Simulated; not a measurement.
Input

```yaml
crystal:
  lattice:
    - [0.0, 2.8451482237, 2.8451482237]
    - [2.8451482237, 0.0, 2.8451482237]
    - [2.8451482237, 2.8451482237, 0.0]
  atoms:
    - { symbol: Mo, position: [0.125, 0.125, 0.125] }
    - { symbol: Mo, position: [0.875, 0.875, 0.875] }
hamiltonian:
  xc: pbe
  pseudopotentials:
    kind: paw
    paw:
      Mo: "pseudopotentials/Mo.paw"
basis:
  ecutwfc: 420
  fft_grid_basis: typed
kpoints:
  mp_grid: { grid: [16, 16, 16], shift: [0, 0, 0] }
magnetization:
  spin_polarized: false
scf:
  occupations: { method: fermi_dirac, width: 0.1 }
output:
  write_density: true
  write_potential: true
  elf: true
  volumetric_format: npy
```

Output

```
Engine: dft, x86_64-unknown-linux-gnu
Pseudopotentials: kind: paw
Pseudopotential: Mo, paw, valence charge 14, recommended cutoff 420 eV (normal) 
Functional definition: PBE
  parameter kappa = 0.804
  parameter beta = 0.06672455060314922
  exchange = pbe_x(kappa = kappa, mu = beta*pi^2/3)
  correlation = pbe_c(beta = beta)
Crystal: 2 atoms, lattice volume = 46.062 Å³
Basis set: ecut = 420 eV, 893 PW (Γ)
Bands: 18, of which v1, the nominal top of the filled ones, is band 14 counted from 1 (13 counted from 0)
Symmetry: 48 space group operations
Space group: Fd-3m (ITA 227), of the structure as read, at distance tolerance 3.6e-5 Å
k-points: 145 of 4096
Non-local potential: Mo, projectors of the file, l = 0: 3, l = 1: 2, l = 2: 2, l = 3: 1
PAW form: soft (Blöchl's): semilocal exchange-correlation on the pseudo side does not see the compensation charge
PAW one-centre angular grid: Mo, 590 points (default); XC on 64 Gauss nodes
Initial density: superposition of atomic densities (neutral atoms: chi_scale 0, normalization atom), corrected by the library's trained network
Initial wavefunctions: pseudopotential atomic-orbital guess
Functional: x = pbe(κ = 0.804, μ = 0.2195149727645171), c = pbe(β = 0.06672455060314922)
SCF iter   1: F=—  HF=-9907.618595 eV  |F-HF|=—  |Δ(HF+E_count)|=         —  Δρ=5.54e-3  dr2=3.69e-3  ethr=1.77e-3  ⟨swp⟩=5.0  Hψ=11865  notcnv=0
SCF iter   2: F=—  HF=-9907.620559 eV  |F-HF|=—  |Δ(HF+E_count)|=   1.96e-3  Δρ=3.14e-3  dr2=1.30e-3  ethr=1.32e-5  ⟨swp⟩=2.0  Hψ=4413  notcnv=0
SCF iter   3: F=—  HF=-9907.621224 eV  |F-HF|=—  |Δ(HF+E_count)|=   6.65e-4  Δρ=2.99e-4  dr2=2.54e-5  ethr=4.64e-6  ⟨swp⟩=2.1  Hψ=2990  notcnv=0
SCF iter   4: F=—  HF=-9907.621240 eV  |F-HF|=—  |Δ(HF+E_count)|=   1.56e-5  Δρ=4.68e-5  dr2=7.44e-7  ethr=9.06e-8  ⟨swp⟩=2.7  Hψ=4584  notcnv=0
SCF iter   5: F=—  HF=-9907.621240 eV  |F-HF|=—  |Δ(HF+E_count)|=   5.06e-7  Δρ=1.96e-5  dr2=1.49e-7  ethr=2.66e-9  ⟨swp⟩=2.1  Hψ=3368  notcnv=0
SCF iter   6: F=-9907.621240 eV  HF=-9907.621240 eV  |F-HF|=1.14e-9  |Δ(HF+E_count)|=   4.34e-8  Δρ=2.82e-6  dr2=5.91e-9  ethr=3.57e-10  ⟨swp⟩=2.1  Hψ=5340  notcnv=0
SCF 1 converged in 6 iterations: F = -9907.621240 eV  dr2 = 5.91e-9
SCF converged after 6 iterations
Free energy (F): -9907.621240 eV
Harris-Foulkes:  -9907.621240 eV  (|F-HF|=1.14e-9)
Internal energy: -9907.530579 eV  (E = F + TS)
E sigma→0 (E₀):  -9907.575910 eV
Entropy (-TS):   -0.090661 eV (-45.331 meV/atom)
Fermi energy:    12.638589 eV
--- Per-component energies (eV) ---
  E_band       = -318.520197
  E_kinetic    = 883.789009
  E_local      = -2539.022555  (includes V_loc(G=0)·N_el)
  E_nonlocal   = 294.660609
  E_hartree    = 893.782729
  E_xc         = -363.477698
  E_vxc        = -453.279950  (∫ρ·V_xc dr)
  E_paw        = -6405.464436  (= ΣΔE_a)
  E_vpaw       = -292.229456  (= ΣTr[D̂ρ^β])
  E_aug_tail   = 0.000083  (compensation charges beyond the density's cutoff)
  E_ewald      = -2671.798321
  E_smearing   = -0.090661  (= −TS)
  E_closure    = -0.000000  (closes the sum)
  Σ components = -9907.621240   (vs F -9907.621240, Δ=0.00e0)
--- Band table (eV; the first three rows and the last of 145) ---
  k-point 0: bands = ["-47.7989", "-47.1226", "-22.1938", "-22.1938", "-22.1938", "-21.0932", "-21.0932", "-21.0932", "7.8786", "10.4569", "10.4569", "11.3188", "11.3188", "11.3188", "13.9529", "13.9529", "13.9529", "16.9903"]
  k-point 1: bands = ["-47.7942", "-47.1276", "-22.1993", "-22.1993", "-22.1934", "-21.0936", "-21.0872", "-21.0872", "7.9488", "10.4174", "10.4174", "11.3140", "11.3885", "11.3885", "13.8598", "13.9379", "13.9379", "16.9827"]
  k-point 2: bands = ["-47.7804", "-47.1424", "-22.2146", "-22.2146", "-22.1924", "-21.0945", "-21.0706", "-21.0706", "8.1539", "10.3413", "10.3413", "11.3046", "11.5405", "11.5405", "13.6028", "13.9102", "13.9102", "16.9573"]
  k-point 144: bands = ["-47.4665", "-47.4665", "-22.4572", "-22.4572", "-21.6410", "-21.6410", "-20.8150", "-20.8150", "9.5457", "9.5457", "11.5792", "11.5792", "12.6089", "12.6089", "12.8605", "12.8605", "17.0725", "17.0725"]
```

Command:

```sh
dft run input.yaml --threads 1 --pin off --max-ram 3584MiB --backend cpu --events-out ev --progress --plain --runs-dir out
```

On 1 thread of Intel(R) Xeon(R) Platinum 8259CL CPU @ 2.50GHz (Skylake/Cascade Lake) (shared host) this took about 9 s of wall time and 7.9 s of CPU time.
